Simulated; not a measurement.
Computed with DFT PBE, scalar-relativistic, plane waves, PAW. Settings: cutoff 420 eV, Γ-centred meshes spaced at most about 0.3 Å⁻¹, and about 0.25 Å⁻¹ or finer for metals (2π included), Gaussian smearing. No spin polarisation.

Temperature and zero-point effects are left out.

Problem. Order these relaxed structures of TaAl₂N₃ by energy, lowest first, with the energy over the lowest of them.
A.

```
CELL_PARAMETERS angstrom
2.89794 0.00000 0.00000
-1.44897 2.50969 0.00000
0.00000 0.00000 7.61612
ATOMIC_POSITIONS crystal
Ta 0.00000 0.00000 0.50000
Al 0.66667 0.33333 0.15455
Al 0.33333 0.66667 0.84545
N 0.66667 0.33333 0.69660
N 0.00000 0.00000 0.00000
N 0.33333 0.66667 0.30340
```

B.

```
CELL_PARAMETERS angstrom
-1.48855 1.48855 6.45921
1.48855 -1.48855 6.45921
1.48855 1.48855 -6.45921
ATOMIC_POSITIONS crystal
Ta 0.00000 0.00000 0.00000
Al 0.67136 0.67136 0.00000
Al 0.32864 0.32864 0.00000
N 0.17402 0.17402 0.00000
N 0.82598 0.82598 0.00000
N 0.50000 0.50000 0.00000
```

C.

```
CELL_PARAMETERS angstrom
2.89225 0.00000 0.00000
-1.44613 2.50476 0.00000
0.00000 0.00000 8.06407
ATOMIC_POSITIONS crystal
Ta 0.00000 0.00000 0.50000
Al 0.00000 0.00000 0.16053
Al 0.00000 0.00000 0.83947
N 0.66667 0.33333 0.00000
N 0.66667 0.33333 0.31939
N 0.66667 0.33333 0.68061
```

Solution. A (0 meV/atom), B (196 meV/atom), C (308 meV/atom). Forms: A P-3m1; B I4/mmm; C P-6m2. Counting N atoms around Al and Ta (those within 1.25 times the shortest such distance or 1.15 times the sum of covalent radii): A has Ta 6, Al 6; B has Ta 6, Al 6; C has Ta 6, Al 6. All come from invented guesses. Shaken at random and relaxed again, C falls into a cell with space group R3m (No. 160), 0.40 eV/atom lower and the lowest form computed, so it is a saddle point or a shallow minimum.

These runs have no spin–orbit coupling, which can matter for Ta. Cells without such a test can be saddle points. Some types were kept out of the candidates beforehand, so the set may lack a known form.
